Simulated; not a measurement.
Method: DFT PBE, scalar-relativistic, plane waves, PAW. All cells share a 420 eV cutoff and Γ-centred k meshes spaced at most about 0.3 Å⁻¹ (about 0.25 or finer for metals, 2π included). No spin polarisation.

Each guess is relaxed in cell and atoms at zero pressure, on a coarse mesh first where it starts far from rest and then on a converged one. The steps can't lower the symmetry of the start, but it can rise. Energies are static (0 K, no zero-point motion).

Two unrelaxed guesses for LaF:

Guess 1.

```xyz
2
Lattice="3.1438 0.0000 0.0000 -1.5719 2.7226 0.0000 0.0000 0.0000 5.2181" Properties=species:S:1:pos:R:3 pbc="T T T"
La    0.0000    1.8151    2.6090
F     0.0000    0.0000    0.0000
```

Guess 2.

```xyz
4
Lattice="3.7183 0.0000 0.0000 -1.8592 3.2201 0.0000 0.0000 0.0000 6.4794" Properties=species:S:1:pos:R:3 pbc="T T T"
La    0.0000    2.1468    1.6198
La    1.8592    1.0734    4.8595
F     0.0000    0.0000    3.2397
F     0.0000    0.0000    0.0000
```

Problem. Where do they end, and which end is lower?

Solution. Guess 2 ends lower, by 215 meV/atom. Guess 1: P-6m2 at 22.3 Å³/atom → P-6m2 (tungsten carbide type) at 20.5 Å³/atom; Guess 2: P6_3/mmc at 19.4 Å³/atom → P6_3/mmc (anti-nickel arsenide type) at 20.2 Å³/atom. Counting F atoms around La (those within 1.25 times the shortest such distance or 1.15 times the sum of covalent radii), the end of guess 1 and the end of guess 2 both have La 6. End of guess 1. Conventional cell: a = 3.468 Å, c = 3.945 Å. La is surrounded by 6 F at 2.81 Å; around F lie 6 La at 2.81 Å. End of guess 2. Conventional cell: a = 4.035 Å, c = 5.740 Å. Around La lie 6 F at 2.74 Å; F has 6 La at 2.74 Å and 2 F at 2.87 Å.

Cells without such a test can be saddle points. Shaken at random and relaxed again, the end of guess 2 came back.
